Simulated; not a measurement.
All numbers below come from DFT PBE, scalar-relativistic, plane waves, PAW. Cutoff 420 eV, Γ-centred meshes of about 0.25 Å⁻¹ or finer for metals and 0.3 Å⁻¹ for insulators (2π included), Gaussian smearing. No spin polarisation.

These are static total energies at zero pressure.

Compare these two cells of Mg3O2, each relaxed at this level.

A.

Space group R-3m:H (No. 166). a = 3.058 Å, b = 3.058 Å, c = 22.389 Å, α = 90.00°, β = 90.00°, γ = 120.00°
```
atom  site  symmetry       x       y       z
  Mg    6c        3m  0.3333  0.6667  0.8898
  Mg    3a       -3m  0.0000  0.0000  0.0000
   O    6c        3m  0.6667  0.3333  0.9457
```

B.

Space group P-3m1 (No. 164). a = 3.045 Å, b = 3.045 Å, c = 7.485 Å, α = 90.00°, β = 90.00°, γ = 120.00°
```tsv
atom	site	symmetry	x	y	z
Mg	2d	3m.	0.6667	0.3333	0.3308
Mg	1a	-3m.	0.0000	0.0000	0.0000
O	2d	3m.	0.3333	0.6667	0.1628
```

Task: Which is lower in energy, and by how much?

Result: A is lower, by 7 meV/atom. A has the anti-tetradymite type, space group R-3m (No. 166), 12.1 Å³/atom and no gap on its mesh; B has space group P-3m1 (No. 164), 12.0 Å³/atom and no gap. In A, Mg on a site of symmetry 3m is surrounded by 3 O at 2.16 Å; Mg on a site of symmetry -3m has 6 O at 2.14 Å; around O lie 6 Mg at 2.14–2.16 Å. In B, Mg on a site of symmetry 3m has 3 O at 2.16 Å; around Mg on a site of symmetry -3m lie 6 O at 2.14 Å; around O lie 6 Mg at 2.14–2.16 Å. Both come from trial cells of a structure search.

The k mesh leaves some 4 meV/atom of noise in the energy of each metallic cell. Trial moments fell under 0.15 μB along the way in R-3m and P-3m1; another start might hold them. With atoms moved at random, A came back. B had no clear such test and can be a saddle point.

Wall-clock times, where recorded: PBE single point (4 runs, 5 atoms), 9.1 to 15 s each on one thread; PBE cell relaxation (2 runs, 5 atoms), 44 s to 2.4 min each on one thread; PBE phonon run, 12 min on 3 threads. They ran on AMD EPYC (Zen 3). Launch command of the longest: `dft run input.yaml --threads 3 --pin off --max-ram 7680MiB --backend cpu --events-out ev --progress --plain --runs-dir out`. The times give a sense of scale, and aren't a controlled comparison. The hosts were shared with other jobs. The program was a development build.
